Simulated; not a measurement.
# CuO (P6_3/mmc): notebook

The runs below take CuO through band structure, single point, equation of state, with PBEsol, PBEsol+U, r2SCAN+U, PBE.

Everything below comes from runs of the program. Logs are shortened: lines on timing, memory, paths and dates and some standing lists are left out, and cuts for length are marked.

## (1) The crystal as given

It takes space group P6_3/mmc (No. 194, hexagonal). Conventional cell: a = 3.180 Å, b = 3.180 Å, c = 4.431 Å, α = 90.00°, β = 90.00°, γ = 120.00°. Cu (site symmetry -3m) has 6 O at 2.14 Å and 2 Cu at 2.22 Å as nearest neighbours. Around O (site symmetry -6m2) lie 6 Cu at 2.14 Å.

Measurements of this composition are mostly on another form, of space group No. 15.

## (2) Band structure, PBEsol

input.yaml reads:

```yaml
crystal:
  lattice:
    - [3.1795331, 0.0, 0.0]
    - [-1.58976655, 2.75355644, 0.0]
    - [0.0, 0.0, 4.43149073]
  atoms:
    - { symbol: Cu, position: [0.0, 0.0, 0.0] }
    - { symbol: Cu, position: [0.0, 0.0, 0.5] }
    - { symbol: O, position: [0.3333333333, 0.6666666667, 0.25] }
    - { symbol: O, position: [0.6666666667, 0.3333333333, 0.75] }
hamiltonian:
  xc: pbesol
  pseudopotentials: { kind: paw }
kpoints:
  mp_grid: { grid: [10, 10, 6] }
  band_path:
    path:
      - [[0.0, 0.0, 0.0], [0.5, 0.0, 0.0], [0.3333333333, 0.3333333333, 0.0], [0.0, 0.0, 0.0], [0.0, 0.0, 0.5], [0.5, 0.0, 0.5], [0.3333333333, 0.3333333333, 0.5], [0.0, 0.0, 0.5]]
      - [[0.5, 0.0, 0.5], [0.5, 0.0, 0.0]]
      - [[0.3333333333, 0.3333333333, 0.0], [0.3333333333, 0.3333333333, 0.5]]
    npoints: 14
scf:
  occupations: { method: fermi_dirac, width: 0.05 }
  n_extra_bands: 10
output:
  forces: true
  stress: true
  eigenvalues: true
  fatbands: false
```

Potentials or basis: built-in PAW.

The run is started by

```console
dft run input.yaml --threads 2 --pin off --max-ram 5632MiB --backend cpu --events-out ev --progress --plain --runs-dir out
```

Standard output:

```text
Warning: RAYON_NUM_THREADS=2 ignored (pool sized by the plan → 2); use --threads N
scf.n_extra_bands = 10 over 25 filled bands (N_el = 50.0): the run solves 35 bands
Engine: dft, x86_64-unknown-linux-gnu
Pseudopotentials: kind: paw
Pseudopotential: Cu, paw, valence charge 19, recommended cutoff 420 eV (normal), Cu.paw
Pseudopotential: O, paw, valence charge 6, recommended cutoff 420 eV (normal), O.paw
Functional definition: PBEsol
  exchange = pbesol_x
  correlation = pbesol_c
Crystal: 4 atoms, lattice volume = 38.798 Å³
Basis set: ecut = 420 eV, 759 PW (Γ), exchange–correlation on 48×48×60 points (8 copies of the dense FFT grid, shifted against one another)
Bands: 35, of which v1, the nominal top of the filled ones, is band 25 counted from 1 (24 counted from 0)
Symmetry: 24 space group operations
Space group: P63/mmc (ITA 194), of the structure as read, at distance tolerance 3.4e-5 Å
k-points: 56 of 600
Non-local potential: Cu, projectors of the file, l = 0: 3, l = 1: 2, l = 2: 3, l = 3: 1
Non-local potential: O, projectors of the file, l = 0: 2, l = 1: 2, l = 2: 1
PAW form: soft (Blöchl's): semilocal exchange-correlation on the pseudo side does not see the compensation charge
PAW frozen core: Cu, regenerated for the run's functional, and the local potential with it (the file was generated under x = pbe(κ = 0.804, μ = 0.2195149727645171), c = pbe(β = 0.06672455060314922))
PAW frozen core: O, regenerated for the run's functional, and the local potential with it (the file was generated under x = pbe(κ = 0.804, μ = 0.2195149727645171), c = pbe(β = 0.06672455060314922))
PAW one-centre angular grid: Cu, 590 points (default); XC on 64 Gauss nodes
PAW one-centre angular grid: O, 110 points (default); XC on 64 Gauss nodes
Initial density: superposition of atomic densities (neutral atoms: chi_scale 0, normalization atom), corrected by the library's trained network
Initial wavefunctions: pseudopotential atomic-orbital guess
Functional: x = pbesol(κ = 0.804, μ = 0.12345679012345678), c = pbesol(β = 0.046)
SCF iter   1: F=—  HF=-14295.055148 eV  |F-HF|=—  |Δ(HF+E_count)|=         —  Δρ=2.17e-2  dr2=1.60e-1  ethr=1.77e-3  ⟨swp⟩=5.6  Hψ=7418  notcnv=0  defer=24
preconditioner: auto → LDOS  [metal: Δε(μ)=0.031 eV  Ē_g=15.471 eV  σ=0.050 eV  W_gap=0.15  n_scr=22 (ndim 8)  ℏωp=34.8 eV  f_vac=0.034  D(μ)=2.99/eV (n_scr^D=34)  β→1.0]
SCF iter   2: F=—  HF=-14295.070149 eV  |F-HF|=—  |Δ(HF+E_count)|=   1.50e-2  Δρ=2.88e-2  dr2=1.65e-1  ethr=3.19e-4  ⟨swp⟩=2.1  Hψ=3862  notcnv=0  defer=83
SCF iter   3: F=—  HF=-14295.020055 eV  |F-HF|=—  |Δ(HF+E_count)|=   5.01e-2  Δρ=1.02e-2  dr2=2.79e-2  ethr=3.19e-4  ⟨swp⟩=2.0  Hψ=3090  notcnv=0  defer=83
SCF iter   4: F=—  HF=-14295.016249 eV  |F-HF|=—  |Δ(HF+E_count)|=   3.81e-3  Δρ=5.05e-3  dr2=7.17e-3  ethr=5.59e-5  ⟨swp⟩=1.1  Hψ=1893  notcnv=0  defer=83
SCF iter   5: F=—  HF=-14295.014944 eV  |F-HF|=—  |Δ(HF+E_count)|=   1.31e-3  Δρ=3.68e-4  dr2=2.86e-5  ethr=1.43e-5  ⟨swp⟩=2.0  Hψ=2345  notcnv=0  defer=83
SCF iter   6: F=—  HF=-14295.014992 eV  |F-HF|=—  |Δ(HF+E_count)|=   4.85e-5  Δρ=3.00e-5  dr2=1.13e-7  ethr=5.71e-8  ⟨swp⟩=2.3  Hψ=2972  notcnv=0  defer=83
SCF iter   7: F=-14295.014992 eV  HF=-14295.014992 eV  |F-HF|=4.67e-10  |Δ(HF+E_count)|=   1.78e-7  Δρ=4.21e-6  dr2=2.66e-9  ethr=2.00e-10  ⟨swp⟩=8.1  Hψ=8910  notcnv=0
SCF 1 converged in 7 iterations: F = -14295.014992 eV  dr2 = 2.66e-9
NSCF: frozen V_eff on 129 k-points
SCF converged after 7 iterations
Free energy (F): -14295.014992 eV
Harris-Foulkes:  -14295.014992 eV  (|F-HF|=4.67e-10)
Internal energy: -14294.987354 eV  (E = F + TS)
E sigma→0 (E₀):  -14295.001173 eV
Entropy (-TS):   -0.027638 eV (-6.910 meV/atom)
Fermi energy:    12.379375 eV
--- Per-component energies (eV) ---
  E_band       = -825.550080
  E_kinetic    = 939.738349
  E_local      = -9612.955291  (includes V_loc(G=0)·N_el)
  E_nonlocal   = 889.183514
  E_hartree    = 4173.073760
  E_xc         = -320.048933
  E_vxc        = -412.939476  (∫ρ·V_xc dr)
  E_paw        = -3559.648105  (= ΣΔE_a)
  E_vpaw       = -974.727631  (= ΣTr[D̂ρ^β])
  E_aug_tail   = 0.004962  (compensation charges beyond the density's cutoff)
  E_ewald      = -6804.818589
  E_core_change = 0.482980  (= ΣΔE_core)
  E_smearing   = -0.027638  (= −TS)
  E_closure    = -0.000000  (closes the sum)
  Σ components = -14295.014992   (vs F -14295.014992, Δ=0.00e0)
--- Forces (eV/Å), atoms counted from 1 ---
  atom   1  Cu     0.00000000     0.00000000     0.00000000
  atom   2  Cu     0.00000000     0.00000000     0.00000000
  atom   3  O      0.00000000    -0.00000000     0.00000000
  atom   4  O      0.00000000     0.00000000     0.00000000
  max |Σ_I F_I| component: 1.85e-17 eV/Å
--- Stress (GPa, compression-positive) ---
      -17.846290       0.000000      -0.000000
        0.000000     -17.846290      -0.000000
       -0.000000      -0.000000      27.513616
  P = ⅓ Tr σ = -2.7263 GPa (-27.263 kbar)
--- Band table (eV; the first three rows and the last of 56) ---
  k-point 0: bands = ["-99.5895", "-99.5563", "-57.3385", "-57.0792", "-57.0792", "-57.0642", "-57.0521", "-57.0521", "-6.8282", "-5.2137", "5.7349", "6.9757", "6.9757", "8.0838", "9.4424", "9.4424", "9.8386", "9.8386", "10.1573", "10.1573", "10.7710", "10.9413", "10.9413", "12.2760", "12.9824", "12.9824", "13.6783", "17.2579", "23.6583", "24.4289", "24.4289", "29.7066", "30.2560", "30.9113", "30.9113"]
  k-point 1: bands = ["-99.5873", "-99.5586", "-57.3203", "-57.0827", "-57.0774", "-57.0774", "-57.0539", "-57.0539", "-6.7356", "-5.3425", "5.9733", "7.0799", "7.0799", "8.2443", "9.2316", "9.2316", "9.5200", "9.5200", "10.2010", "10.4903", "10.4903", "11.1066", "11.1066", "11.8992", "12.8985", "12.8985", "14.2914", "17.2939", "23.8326", "24.6098", "24.6098", "28.9878", "28.9878", "29.9892", "30.1578"]
  k-point 2: bands = ["-99.5812", "-99.5647", "-57.2704", "-57.1332", "-57.0724", "-57.0724", "-57.0589", "-57.0589", "-6.4736", "-5.6749", "6.6329", "7.3859", "7.3859", "8.3878", "8.5073", "8.5073", "9.4937", "9.7367", "9.7367", "10.3530", "10.3530", "11.0150", "11.6762", "11.6762", "12.6463", "12.6463", "15.4150", "17.1159", "24.6067", "25.1553", "25.1553", "27.3553", "27.3553", "28.5621", "30.5381"]
  k-point 55: bands = ["-99.5727", "-99.5727", "-57.2012", "-57.2012", "-57.0698", "-57.0698", "-57.0689", "-57.0689", "-5.4976", "-5.4976", "6.1925", "6.1925", "6.9789", "6.9789", "8.1811", "8.1811", "9.9504", "9.9504", "10.1913", "10.1913", "10.5844", "10.5844", "10.9181", "10.9181", "12.8050", "12.8050", "19.3758", "19.3758", "22.1537", "22.1537", "23.4353", "23.4353", "29.1665", "29.1665", "32.0925"]
```

Run time: 6.5 s. Hardware: 2 threads of Intel Xeon Platinum 8259CL at 2.50GHz (Skylake/Cascade Lake), shared host; peak memory 0.4 GiB.

What came out:

```
Free energy            : -14295.0150 eV
Pressure               : -2.7 GPa
Band gap on the k mesh : none (metal or under the smearing width)
```

Levels at the corners of the path, in eV from the Fermi level:
```
point  band 21  band 22  band 23  band 24  band 25  band 26  band 27  band 28  band 29  band 30
    Γ    -1.61    -1.44    -1.44    -0.10     0.60     0.60     1.30     4.88    11.28    12.05
    M    -1.82    -1.65    -1.46    -1.22     0.36     0.48     6.48     6.68     9.59     9.73
    K    -1.57    -1.20    -1.06    -1.06    -0.72    -0.72     7.18     9.19     9.33     9.33
    Γ    -1.61    -1.44    -1.44    -0.10     0.60     0.60     1.30     4.88    11.28    12.05
    A    -2.34    -2.34    -0.15    -0.15    -0.15    -0.15     4.07     4.07    13.69    13.69
    L    -1.87    -1.87    -0.55    -0.55    -0.55    -0.55     5.78     5.78    10.04    10.04
    H    -1.76    -1.76    -1.49    -1.49     0.46     0.46     7.13     7.13     9.74     9.74
    A    -2.34    -2.34    -0.15    -0.15    -0.15    -0.15     4.07     4.07    13.69    13.69
    L    -1.87    -1.87    -0.55    -0.55    -0.55    -0.55     5.78     5.78    10.04    10.04
    M    -1.82    -1.65    -1.46    -1.22     0.36     0.48     6.48     6.68     9.59     9.73
    K    -1.57    -1.20    -1.06    -1.06    -0.72    -0.72     7.18     9.19     9.33     9.33
    H    -1.76    -1.76    -1.49    -1.49     0.46     0.46     7.13     7.13     9.74     9.74
```

Caveat: the pressure holds a Pulay correction of +0.8 GPa for the finite cutoff; the run has no spin polarisation; semilocal functionals often make such compounds metallic where correlation or magnetic order opens a gap, which also shifts bond lengths; the PAW data sets come from PBE, with cores solved anew for the run's functional, which leaves a small shift of forces and pressure. With open d or f shells a metallic result of PBEsol can be an artefact of self-interaction; +U or a hybrid may open a gap.

## (3) Band structure, PBEsol+U

Edit input.yaml of step 2 so:

```diff
@@ -13,2 +13,3 @@
   pseudopotentials: { kind: paw }
+  hubbard: { sites: [{ species: Cu, l: d, u_eff: 5.3 }] }
 kpoints:
```

Potentials or basis: built-in PAW.

The run is started by

```console
dft run input.yaml --threads 2 --pin off --max-ram 5632MiB --backend cpu --events-out ev --progress --plain --runs-dir out
```

Wall time 9.8 s (2 threads of Intel Xeon Platinum 8259CL at 2.50GHz (Skylake/Cascade Lake), shared host); peak memory 0.42 GiB.

It converged, with:

```yaml
Free_energy: -14292.7768 eV
Pressure: 0.1 GPa
Band_gap_on_the_k_mesh: none (metal or under the smearing width)
```

Stress tensor (GPa, compression positive):
```
-13.78   0.00   0.00
  0.00 -13.78   0.00
  0.00   0.00  27.88
```

Levels at the corners of the path, in eV from the Fermi level:
| point | band 22 | band 23 | band 24 | band 25 | band 26 | band 27 | band 28 | band 29 |
| --- | --- | --- | --- | --- | --- | --- | --- | --- |
| Γ | -2.04 | -1.15 | -0.73 | 0.62 | 0.62 | 2.03 | 5.73 | 12.02 |
| M | -2.36 | -2.33 | -2.26 | 0.30 | 0.56 | 7.27 | 7.44 | 10.49 |
| K | -2.29 | -1.20 | -1.20 | -0.90 | -0.90 | 7.93 | 10.02 | 10.02 |
| Γ | -2.04 | -1.15 | -0.73 | 0.62 | 0.62 | 2.03 | 5.73 | 12.02 |
| A | -2.65 | -0.15 | -0.15 | -0.15 | -0.15 | 4.77 | 4.77 | 14.60 |
| L | -2.72 | -0.63 | -0.63 | -0.60 | -0.60 | 6.61 | 6.61 | 10.70 |
| H | -2.38 | -2.11 | -2.11 | 0.52 | 0.52 | 7.91 | 7.91 | 10.53 |
| A | -2.65 | -0.15 | -0.15 | -0.15 | -0.15 | 4.77 | 4.77 | 14.60 |
| L | -2.72 | -0.63 | -0.63 | -0.60 | -0.60 | 6.61 | 6.61 | 10.70 |
| M | -2.36 | -2.33 | -2.26 | 0.30 | 0.56 | 7.27 | 7.44 | 10.49 |
| K | -2.29 | -1.20 | -1.20 | -0.90 | -0.90 | 7.93 | 10.02 | 10.02 |
| H | -2.38 | -2.11 | -2.11 | 0.52 | 0.52 | 7.91 | 7.91 | 10.53 |

Eigenvalues of the final occupation matrices:
```tsv
site	spin	trace	eigenvalues
site 1	1	4.80	0.91 0.91 0.99 1.00 1.00
site 2	1	4.80	0.91 0.91 0.99 1.00 1.00
```

Caveat: the pressure holds a Pulay correction of +0.8 GPa for the finite cutoff; the run has no spin polarisation; U without spin polarisation on a metal has little footing; the PAW data sets come from PBE, with cores solved anew for the run's functional, which leaves a small shift of forces and pressure.

(Continued in part 2 of 2.)
